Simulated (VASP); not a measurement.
Here is a VASP 6.6.1 calculation.

The input INCAR:

```
PREC = Accurate
ENCUT = 520
EDIFF = 1E-7
ISMEAR = 0
SIGMA = 0.02
LREAL = F
LASPH = T
NELM = 100
ALGO = Normal
ISIF = 3
LWAVE = F
LCHARG = F
GGA = PE
IBRION = 2
NSW = 80
EDIFFG = -0.002
PSTRESS = 1040.0
KPAR = 4
```

File KPOINTS:

```
regular mesh
0
Gamma
  4 4 4
```

The input POSCAR:

```
MgO2                                    
1.0
   -1.9972455213      1.9972455213      2.3598958270
    1.9972455213     -1.9972455213      2.3598958270
    1.9972455213      1.9972455213     -2.3598958270
  Mg              O             
     2     4
Direct
     0.2500000000000000    0.2500000000000000    0.0000000000000000
     0.7500000000000000    0.7500000000000000    0.0000000000000000
     0.1246865184112788    0.6246865184112789    0.7493730368225580
     0.6246865184112789    0.8753134815887211    0.5000000000000000
     0.8753134815887211    0.3753134815887211    0.2506269631774353
     0.3753134815887210    0.1246865184112788    0.5000000000000000
```

Potentials or basis: VASP PAW PBE potentials, release 64 (Mg, O).

Launch:

```bash
$ cat potpaw_PBE.64/Mg/POTCAR potpaw_PBE.64/O/POTCAR > POTCAR
$ mpirun -np 4 vasp_std > vasp.out
```

Task: What does it give for the band gap on the k mesh?

Result: 3.73 eV, indirect (least direct gap 4.93 eV).

Final structure:
```
Mg O
1.0
    -1.99725    1.99725    2.35990
     1.99725   -1.99725    2.35990
     1.99725    1.99725   -2.35990
Mg O
2 4
Direct
  0.25000 0.25000 0.00000
  0.75000 0.75000 0.00000
  0.12469 0.62469 0.74937
  0.62469 0.87531 0.50000
  0.87531 0.37531 0.25063
  0.37531 0.12469 0.50000
```

Caveat: the k mesh is coarse (spacing up to 0.56 Å⁻¹), so the values aren't converged; the relaxation stopped at its first step, so nothing moved; the cell is relaxed towards a set pressure, so the enthalpy falls and the energy may rise. A hybrid or GW would open this gap; PBE tends to underestimate it.

Timing: the PBE cell relaxation behind this (6 atoms in its input) took 3.8 s on 4 MPI ranks of Intel Xeon 6975P-C (Granite Rapids). The host was shared, so the time is rough.
